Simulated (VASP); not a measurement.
K2Te, 3 atoms in the cell. It takes space group Fm-3m (No. 225, cubic). The conventional cell has a = 7.726 Å, b = 7.726 Å, c = 7.726 Å, α = 90.00°, β = 90.00°, γ = 90.00°. Around Te (site symmetry m-3m) lie 8 K at 3.35 Å. Around K (site symmetry -43m) lie 4 Te at 3.35 Å. The cell comes from a database or a generator and needn't be the stable form of this composition.

- Program: VASP 6.6.1
- Task: single point
- Functional: PBEsol
- Potentials or basis: VASP PAW PBE potentials, release 64 (Te, K_sv)
- Cutoff: 520 eV
- k mesh: 6 × 6 × 6
- Occupations: gaussian, width 0.02 eV
- Spin: no spin polarisation
- Dipole correction: no
- Further INCAR settings: ALGO = Normal; EDIFF = 1e-06; NBANDS = 19

Potentials or basis: VASP PAW PBE potentials, release 64 (Te, K_sv).

Run with:

```console
$ cat potpaw_PBE.64/Te/POTCAR potpaw_PBE.64/K_sv/POTCAR > POTCAR
$ mpirun -np 1 vasp_std > vasp.out
```

Hardware: 1 thread of Intel(R) Xeon(R) Platinum 8488C (Sapphire Rapids), with other jobs on the host.

**Question.** How long does it take, and how much memory?

**Answer.** It took 40 s on 1 thread of Intel(R) Xeon(R) Platinum 8488C (Sapphire Rapids), with other jobs on the host, peak memory 0.26 GiB. Counts: scf iterations 14, k points 16.
